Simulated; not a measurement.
Input

```yaml
crystal:
  lattice:
    - [0.0, 3.4984747387, 3.4984747387]
    - [3.4984747387, 0.0, 3.4984747387]
    - [3.4984747387, 3.4984747387, 0.0]
  atoms:
    - { symbol: Sb, position: [0.125, 0.125, 0.125] }
    - { symbol: Sb, position: [0.875, 0.875, 0.875] }
hamiltonian:
  xc: pbe
  pseudopotentials:
    kind: paw
    paw:
      Sb: "pseudopotentials/Sb.paw"
basis:
  ecutwfc: 420
  fft_grid_basis: typed
kpoints:
  mp_grid: { grid: [13, 13, 13], shift: [0, 0, 0] }
magnetization:
  spin_polarized: false
scf:
  occupations: { method: fermi_dirac, width: 0.1 }
```

and its output:

```
Engine: dft, x86_64-unknown-linux-gnu
Pseudopotentials: kind: paw
Pseudopotential: Sb, paw, valence charge 15, recommended cutoff 420 eV (normal) 
Functional definition: PBE
  parameter kappa = 0.804
  parameter beta = 0.06672455060314922
  exchange = pbe_x(kappa = kappa, mu = beta*pi^2/3)
  correlation = pbe_c(beta = beta)
Crystal: 2 atoms, lattice volume = 85.638 Å³
Basis set: ecut = 420 eV, 1687 PW (Γ)
Bands: 19, of which v1, the nominal top of the filled ones, is band 15 counted from 1 (14 counted from 0)
Symmetry: 48 space group operations
Space group: Fd-3m (ITA 227), of the structure as read, at distance tolerance 4.4e-5 Å
k-points: 84 of 2197
Non-local potential: Sb, projectors of the file, l = 0: 2, l = 1: 2, l = 2: 2, l = 3: 2
PAW form: soft (Blöchl's): semilocal exchange-correlation on the pseudo side does not see the compensation charge
PAW one-centre angular grid: Sb, 590 points (default); XC on 64 Gauss nodes
Initial density: superposition of atomic densities (neutral atoms: chi_scale 0, normalization atom), corrected by the library's trained network
Initial wavefunctions: pseudopotential atomic-orbital guess
Functional: x = pbe(κ = 0.804, μ = 0.2195149727645171), c = pbe(β = 0.06672455060314922)
SCF iter   1: F=—  HF=-12968.385063 eV  |F-HF|=—  |Δ(HF+E_count)|=         —  Δρ=7.93e-4  dr2=6.55e-4  ethr=1.77e-3  ⟨swp⟩=6.3  Hψ=8238  notcnv=0
SCF iter   2: F=—  HF=-12968.383935 eV  |F-HF|=—  |Δ(HF+E_count)|=   1.13e-3  Δρ=5.30e-4  dr2=2.67e-4  ethr=2.18e-6  ⟨swp⟩=2.6  Hψ=3616  notcnv=0
SCF iter   3: F=—  HF=-12968.384164 eV  |F-HF|=—  |Δ(HF+E_count)|=   2.29e-4  Δρ=2.78e-4  dr2=1.23e-4  ethr=8.90e-7  ⟨swp⟩=2.2  Hψ=1903  notcnv=0
SCF iter   4: F=—  HF=-12968.384234 eV  |F-HF|=—  |Δ(HF+E_count)|=   6.93e-5  Δρ=1.51e-4  dr2=1.64e-5  ethr=4.11e-7  ⟨swp⟩=2.0  Hψ=2063  notcnv=0
SCF iter   5: F=—  HF=-12968.384239 eV  |F-HF|=—  |Δ(HF+E_count)|=   5.21e-6  Δρ=3.56e-5  dr2=1.31e-6  ethr=5.48e-8  ⟨swp⟩=2.0  Hψ=2867  notcnv=0
SCF iter   6: F=—  HF=-12968.384242 eV  |F-HF|=—  |Δ(HF+E_count)|=   3.32e-6  Δρ=1.55e-5  dr2=1.28e-7  ethr=4.37e-9  ⟨swp⟩=2.0  Hψ=2911  notcnv=0
SCF iter   7: F=-12968.384243 eV  HF=-12968.384243 eV  |F-HF|=1.62e-8  |Δ(HF+E_count)|=   2.52e-7  Δρ=6.88e-6  dr2=2.51e-8  ethr=3.33e-10  ⟨swp⟩=2.5  Hψ=3256  notcnv=0
SCF 1 converged in 7 iterations: F = -12968.384243 eV  dr2 = 2.51e-8
SCF converged after 7 iterations
Free energy (F): -12968.384243 eV
Harris-Foulkes:  -12968.384243 eV  (|F-HF|=1.62e-8)
Internal energy: -12968.348101 eV  (E = F + TS)
E sigma→0 (E₀):  -12968.366172 eV
Entropy (-TS):   -0.036141 eV (-18.071 meV/atom)
Fermi energy:    5.826954 eV
--- Per-component energies (eV) ---
  E_band       = -457.748799
  E_kinetic    = 411.576018
  E_local      = -3952.180347  (includes V_loc(G=0)·N_el)
  E_nonlocal   = 722.876379
  E_hartree    = 1768.008045
  E_xc         = -275.401162
  E_vxc        = -190.295649  (∫ρ·V_xc dr)
  E_paw        = -9148.883457  (= ΣΔE_a)
  E_vpaw       = -985.752207  (= ΣTr[D̂ρ^β])
  E_aug_tail   = -0.000003  (compensation charges beyond the density's cutoff)
  E_ewald      = -2494.343575
  E_smearing   = -0.036141  (= −TS)
  E_closure    = -0.000000  (closes the sum)
  Σ components = -12968.384243   (vs F -12968.384243, Δ=0.00e0)
```

Launched by

```sh
dft run input.yaml --threads 1 --pin off --max-ram 3584MiB --backend cpu --events-out ev --progress --plain --runs-dir out
```

On 1 thread of Intel(R) Xeon(R) Platinum 8259CL CPU @ 2.50GHz (Skylake/Cascade Lake) (shared host) this took about 8.4 s of wall time and 7.7 s of CPU time.
